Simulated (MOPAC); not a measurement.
# PM7 on ZnSnN2: a test of settings, part 2 of 2

Aim: start from a run with usual settings and see what each changed setting does to the results.

MOPAC 23.2.5. The steps go on from the part before.

## Step 5: Change: method = MNDOD

Input file run.mop:

```
MNDOD 1SCF GRADIENTS AUX(PRECISION=6) THREADS=1
crystal as a cluster of 3x3x1 conventional cells

Zn 3.387782 1 1.955937 1 -5.379227 1
Sn 1.693891 1 0.977968 1 -2.815108 1
N 1.693891 1 0.977968 1 -4.829870 1
N 1.693891 1 0.977968 1 -12.954401 1
Zn 1.693891 1 4.889842 1 -5.379227 1
Sn 0.000000 1 3.911874 1 -2.815108 1
N 0.000000 1 3.911874 1 -4.829870 1
N 0.000000 1 3.911874 1 -12.954401 1
Zn 1.693891 1 2.933905 1 -16.317587 1
Sn 0.000000 1 1.955937 1 -13.753468 1
N 0.000000 1 1.955937 1 -15.768230 1
N 0.000000 1 1.955937 1 -7.485221 1
Zn 1.693891 1 0.977968 1 -10.848407 1
Sn -0.000000 1 -0.000000 1 -8.284288 1
N 0.000000 1 -0.000000 1 -10.299050 1
N -0.000000 1 -0.000000 1 -2.016041 1
Zn 0.000000 1 7.823748 1 -5.379227 1
Sn -1.693891 1 6.845779 1 -2.815108 1
N -1.693891 1 6.845779 1 -4.829870 1
N -1.693891 1 6.845779 1 -12.954401 1
Zn -0.000000 1 5.867811 1 -16.317587 1
Sn -1.693891 1 4.889842 1 -13.753468 1
N -1.693891 1 4.889842 1 -15.768230 1
N -1.693891 1 4.889842 1 -7.485221 1
Zn 0.000000 1 3.911874 1 -10.848407 1
Sn -1.693891 1 2.933905 1 -8.284288 1
N -1.693891 1 2.933905 1 -10.299050 1
N -1.693891 1 2.933905 1 -2.016041 1
Zn 3.387782 1 -0.000000 1 -16.317587 1
Sn -3.387782 1 7.823748 1 -13.753468 1
N -3.387782 1 7.823748 1 -15.768230 1
N -3.387782 1 7.823748 1 -7.485221 1
Zn -1.693891 1 6.845779 1 -10.848407 1
Sn -3.387782 1 5.867811 1 -8.284288 1
N -3.387782 1 5.867811 1 -10.299050 1
N -3.387782 1 5.867811 1 -2.016041 1
Zn 6.775564 1 1.955937 1 -5.379227 1
Sn 5.081673 1 0.977968 1 -2.815108 1
N 5.081673 1 0.977968 1 -4.829870 1
N 5.081673 1 0.977968 1 -12.954401 1
Zn 5.081673 1 4.889842 1 -5.379227 1
Sn 3.387782 1 3.911874 1 -2.815108 1
N 3.387782 1 3.911874 1 -4.829870 1
N 3.387782 1 3.911874 1 -12.954401 1
Zn 5.081673 1 2.933905 1 -16.317587 1
Sn 3.387782 1 1.955937 1 -13.753468 1
N 3.387782 1 1.955937 1 -15.768230 1
N 3.387782 1 1.955937 1 -7.485221 1
Zn 5.081673 1 0.977968 1 -10.848407 1
Sn 3.387782 1 -0.000000 1 -8.284288 1
N 3.387782 1 -0.000000 1 -10.299050 1
N 3.387782 1 -0.000000 1 -2.016041 1
Zn 3.387782 1 7.823748 1 -5.379227 1
Sn 1.693891 1 6.845779 1 -2.815108 1
N 1.693891 1 6.845779 1 -4.829870 1
N 1.693891 1 6.845779 1 -12.954401 1
Zn 3.387782 1 5.867811 1 -16.317587 1
Sn 1.693891 1 4.889842 1 -13.753468 1
N 1.693891 1 4.889842 1 -15.768230 1
N 1.693891 1 4.889842 1 -7.485221 1
Zn 3.387782 1 3.911874 1 -10.848407 1
Sn 1.693891 1 2.933905 1 -8.284288 1
N 1.693891 1 2.933905 1 -10.299050 1
N 1.693891 1 2.933905 1 -2.016041 1
Zn 6.775564 1 -0.000000 1 -16.317587 1
Sn 0.000000 1 7.823748 1 -13.753468 1
N 0.000000 1 7.823748 1 -15.768230 1
N 0.000000 1 7.823748 1 -7.485221 1
Zn 1.693891 1 6.845779 1 -10.848407 1
Sn -0.000000 1 5.867811 1 -8.284288 1
N 0.000000 1 5.867811 1 -10.299050 1
N -0.000000 1 5.867811 1 -2.016041 1
Zn 0.000000 1 1.955937 1 -5.379227 1
Sn 8.469456 1 0.977968 1 -2.815108 1
N 8.469456 1 0.977968 1 -4.829870 1
N 8.469456 1 0.977968 1 -12.954401 1
Zn -1.693891 1 4.889842 1 -5.379227 1
Sn 6.775564 1 3.911874 1 -2.815108 1
N 6.775564 1 3.911874 1 -4.829870 1
N 6.775564 1 3.911874 1 -12.954401 1
Zn -1.693891 1 2.933905 1 -16.317587 1
Sn 6.775564 1 1.955937 1 -13.753468 1
N 6.775564 1 1.955937 1 -15.768230 1
N 6.775564 1 1.955937 1 -7.485221 1
Zn 8.469456 1 0.977968 1 -10.848407 1
Sn 6.775564 1 -0.000000 1 -8.284288 1
N 6.775564 1 -0.000000 1 -10.299050 1
N 6.775564 1 -0.000000 1 -2.016041 1
Zn -3.387782 1 7.823748 1 -5.379227 1
Sn 5.081673 1 6.845779 1 -2.815108 1
N 5.081673 1 6.845779 1 -4.829870 1
N 5.081673 1 6.845779 1 -12.954401 1
Zn -3.387782 1 5.867811 1 -16.317587 1
Sn 5.081673 1 4.889842 1 -13.753468 1
N 5.081673 1 4.889842 1 -15.768230 1
N 5.081673 1 4.889842 1 -7.485221 1
Zn 6.775564 1 3.911874 1 -10.848407 1
Sn 5.081673 1 2.933905 1 -8.284288 1
N 5.081673 1 2.933905 1 -10.299050 1
N 5.081673 1 2.933905 1 -2.016041 1
Zn 0.000000 1 -0.000000 1 -16.317587 1
Sn 3.387782 1 7.823748 1 -13.753468 1
N 3.387782 1 7.823748 1 -15.768230 1
N 3.387782 1 7.823748 1 -7.485221 1
Zn 5.081673 1 6.845779 1 -10.848407 1
Sn 3.387782 1 5.867811 1 -8.284288 1
N 3.387782 1 5.867811 1 -10.299050 1
N 3.387782 1 5.867811 1 -2.016041 1
Tv -5.081673 1 8.801716 1 -0.000000 1
Tv 10.163347 1 0.000000 1 0.000000 1
Tv 0.000000 1 -0.000000 1 -16.407540 1
```

Command:

```sh
$ mopac run.mop
```

Output:

```text
[... start of the log left out ...]
   101        Zn          0.0000     -0.0000    -16.3176
   102        Sn          3.3878      7.8237    -13.7535
   103         N          3.3878      7.8237    -15.7682
   104         N          3.3878      7.8237     -7.4852
   105        Zn          5.0817      6.8458    -10.8484
   106        Sn          3.3878      5.8678     -8.2843
   107         N          3.3878      5.8678    -10.2990
   108         N          3.3878      5.8678     -2.0160

  N: (MNDO): M.J.S. DEWAR, W. THIEL, J. AM. CHEM. SOC., 99, 4899, (1977)
 Zn: (MNDO/d): W.THIEL AND A.A.VOITYUK, J. PHYS. CHEM., 100, 616 (1996)
 DATA ARE NOT AVAILABLE FOR ELEMENT NO. 50

          SOME ELEMENTS HAVE BEEN SPECIFIED FOR WHICH
          NO PARAMETERS ARE AVAILABLE.  CALCULATION STOPPED.

          Parameters for some elements are missing

           Empirical Formula: N54 Zn27 Sn27  =   108 atoms

 ******************************************************************************
 *                                                                            *
 *     Error and normal termination messages reported in this calculation     *
 *                                                                            *
 * Parameters for some elements are missing                                   *
 * JOB ENDED NORMALLY                                                         *
 *                                                                            *
 ******************************************************************************

 TOTAL JOB TIME:             0.01 SECONDS

 == MOPAC DONE ==
```

Wall time 0.05 s (1 thread of Intel Xeon at 2.60GHz (Ice Lake), shared host); peak memory 0.012 GiB.

The program refused the job: «Parameters for some elements are missing».

## Step 6: Change: CUTOFP = 10

Changes to run.mop since step 5:

```diff
@@ -1,2 +1,2 @@
-MNDOD 1SCF GRADIENTS AUX(PRECISION=6) THREADS=1
+PM7 1SCF CUTOFP=10 GRADIENTS AUX(PRECISION=6) THREADS=1
 crystal as a cluster of 3x3x1 conventional cells
```

Command:

```sh
$ mopac run.mop
```

Output (excerpt; [...] marks lines left out):

```text
[...]
           Empirical Formula: N54 Zn27 Sn27  =   108 atoms
[...]
     SCF FIELD WAS ACHIEVED
[...]
                                                       MOPAC v23.2.5 Linux
          FINAL HEAT OF FORMATION =       5639.40118 KCAL/MOL =   23595.25454 KJ/MOL
          H.o.F. per unit cell    =        208.86671 KCAL, for 27 unit cells, unit cell = N2 Zn1 Sn1
          GRADIENT NORM           =       2333.00759          =       224.49377 PER ATOM
          IONIZATION POTENTIAL    =          3.293300 EV
          HOMO LUMO ENERGIES (EV) =         -3.293 -0.688
          NO. OF FILLED LEVELS    =        216
          MOLECULAR WEIGHT        =       5726.2518         POINT GROUP:  C1
          VOLUME OF UNIT CELL     =       1467.735 CUBIC ANGSTROMS
          DENSITY                 =          6.478 GRAMS/CC
                              A   =         10.163 ANGSTROMS
                              B   =         10.163 ANGSTROMS
                              C   =         16.408 ANGSTROMS
[...]
              NET ATOMIC CHARGES AND DIPOLE CONTRIBUTIONS
  ATOM NO.   TYPE          CHARGE      No. of ELECS.   s-Pop       p-Pop
    1         Zn           0.716423        1.2836     0.76256     0.52102
    2         Sn           1.264553        2.7354     0.78700     1.94845
    3          N          -0.935593        5.9356     1.76440     4.17120
    4          N          -0.983786        5.9838     1.71990     4.26388
    5         Zn           0.716413        1.2836     0.76259     0.52100
    6         Sn           1.264622        2.7354     0.78697     1.94840
    7          N          -0.935635        5.9356     1.76437     4.17126
    8          N          -0.983821        5.9838     1.71988     4.26394
    9         Zn           0.706171        1.2938     0.75836     0.53547
   10         Sn           1.261335        2.7387     0.78893     1.94973
   11          N          -1.008688        6.0087     1.74410     4.26459
   12          N          -1.034841        6.0348     1.72157     4.31327
[...]
 * JOB ENDED NORMALLY *
[...]
```

Wall time 22 s (1 thread of Intel Xeon at 2.60GHz (Ice Lake), shared host); peak memory 0.038 GiB.

Against the reference run the gap moves by -0.01 eV and the energy by +32.8 meV/atom. The energy is far off (a heat of formation of +52 kcal/mol an atom): the parameters don't suit this compound.

## Step 7: Change: method = PM8

Changes to run.mop since step 6:

```diff
@@ -1,2 +1,2 @@
-PM7 1SCF CUTOFP=10 GRADIENTS AUX(PRECISION=6) THREADS=1
+PM8 1SCF GRADIENTS AUX(PRECISION=6) THREADS=1
 crystal as a cluster of 3x3x1 conventional cells
```

Command:

```sh
$ mopac run.mop
```

Output:

```text
[... start of the log left out ...]
   101        Zn          0.0000     -0.0000    -16.3176
   102        Sn          3.3878      7.8237    -13.7535
   103         N          3.3878      7.8237    -15.7682
   104         N          3.3878      7.8237     -7.4852
   105        Zn          5.0817      6.8458    -10.8484
   106        Sn          3.3878      5.8678     -8.2843
   107         N          3.3878      5.8678    -10.2990
   108         N          3.3878      5.8678     -2.0160

 DATA ARE NOT AVAILABLE FOR ELEMENT NO.  7
 DATA ARE NOT AVAILABLE FOR ELEMENT NO. 30
 DATA ARE NOT AVAILABLE FOR ELEMENT NO. 50

          SOME ELEMENTS HAVE BEEN SPECIFIED FOR WHICH
          NO PARAMETERS ARE AVAILABLE.  CALCULATION STOPPED.

          Parameters for some elements are missing

           Empirical Formula: N54 Zn27 Sn27  =   108 atoms

 ******************************************************************************
 *                                                                            *
 *     Error and normal termination messages reported in this calculation     *
 *                                                                            *
 * Parameters for some elements are missing                                   *
 * JOB ENDED NORMALLY                                                         *
 *                                                                            *
 ******************************************************************************

 TOTAL JOB TIME:             0.01 SECONDS

 == MOPAC DONE ==
```

Run time: 0.05 s. Hardware: 1 thread of Intel Xeon at 2.60GHz (Ice Lake), shared host; peak memory 0.013 GiB.

The program refused the job: «Parameters for some elements are missing».

## Step 8: Change: cluster = 1x1x1

Input file run.mop:

```
PM7 1SCF GRADIENTS AUX(PRECISION=6) THREADS=1
crystal as a cluster of 1x1x1 conventional cells

Zn 0.000000 1 1.955937 1 -5.379227 1
Sn 1.693891 1 0.977968 1 -2.815108 1
N 1.693891 1 0.977968 1 -4.829870 1
N 1.693891 1 0.977968 1 -12.954401 1
Zn 0.000000 1 -0.000000 1 -16.317587 1
Sn 0.000000 1 1.955937 1 -13.753468 1
N 0.000000 1 1.955937 1 -15.768230 1
N 0.000000 1 1.955937 1 -7.485221 1
Zn 1.693891 1 0.977968 1 -10.848407 1
Sn -0.000000 1 -0.000000 1 -8.284288 1
N 0.000000 1 -0.000000 1 -10.299050 1
N -0.000000 1 -0.000000 1 -2.016041 1
Tv -1.693891 1 2.933905 1 -0.000000 1
Tv 3.387782 1 0.000000 1 0.000000 1
Tv 0.000000 1 -0.000000 1 -16.407540 1
```

Command:

```sh
$ mopac run.mop
```

Output:

```text
[... start of the log left out ...]
    10        Sn         -0.0000     -0.0000     -8.2843
    11         N          0.0000     -0.0000    -10.2990
    12         N         -0.0000     -0.0000     -2.0160

 General Reference for PM7:
 "Optimization of Parameters for Semiempirical Methods VI: More Modifications to the
 NDDO Approximations and Re-optimization of Parameters", J. J. P. Stewart, J. Mol. Mod., 1:32, 19 (2013)

           Empirical Formula: N6 Zn3 Sn3  =    12 atoms

          Translation vector length 1:    3.388 Angstroms
          Translation vector length 2:    3.388 Angstroms
          Translation vector length 3:   16.408 Angstroms

          Distance between faces 2 and 3 is unreasonably small: 2.934 Angstroms, min: 4.000
          Distance between faces 1 and 3 is unreasonably small: 2.934 Angstroms, min: 4.000

          One or more translation vectors are unreasonably small
          To over-ride this safety check, add keyword 'GEO-OK'

 ******************************************************************************
 *                                                                            *
 *     Error and normal termination messages reported in this calculation     *
 *                                                                            *
 * One or more translation vectors are unreasonably small                     *
 * JOB ENDED NORMALLY                                                         *
 *                                                                            *
 ******************************************************************************

 TOTAL JOB TIME:             0.01 SECONDS

 == MOPAC DONE ==
```

Wall time 0.05 s (1 thread of Intel Xeon at 2.60GHz (Ice Lake), shared host); peak memory 0.012 GiB.

The program refused the job.

## Step 9: Results

The summary covers parts 1 to 2.

| change | ends | gap (eV) | energy (meV/atom) | pressure (GPa) | time |
| --- | --- | --- | --- | --- | --- |
| none | converged | 2.62 | 0 | – | 2 min |
| method = RM1 | refused | – | – | – | 0.05 s |
| method = AM1 | converged | +3.84 | – | – | 6 s |
| method = MNDOD | refused | – | – | – | 0.05 s |
| CUTOFP = 10 | converged | -0.01 | +32.8 | – | 22 s |
| method = PM8 | refused | – | – | – | 0.05 s |
| cluster = 1x1x1 | refused | – | – | – | 0.05 s |

The first row holds values, the others changes from it. Keys are the program's: temperature in eV (tblite) or K (CP2K), cutoffs in Ry, CUTOFP in Å. CUTOFP = 10 moves the energy by +32.8 meV/atom. 4 of the 6 changes gave no result. The changed runs test settings; they are no properties of the crystal.
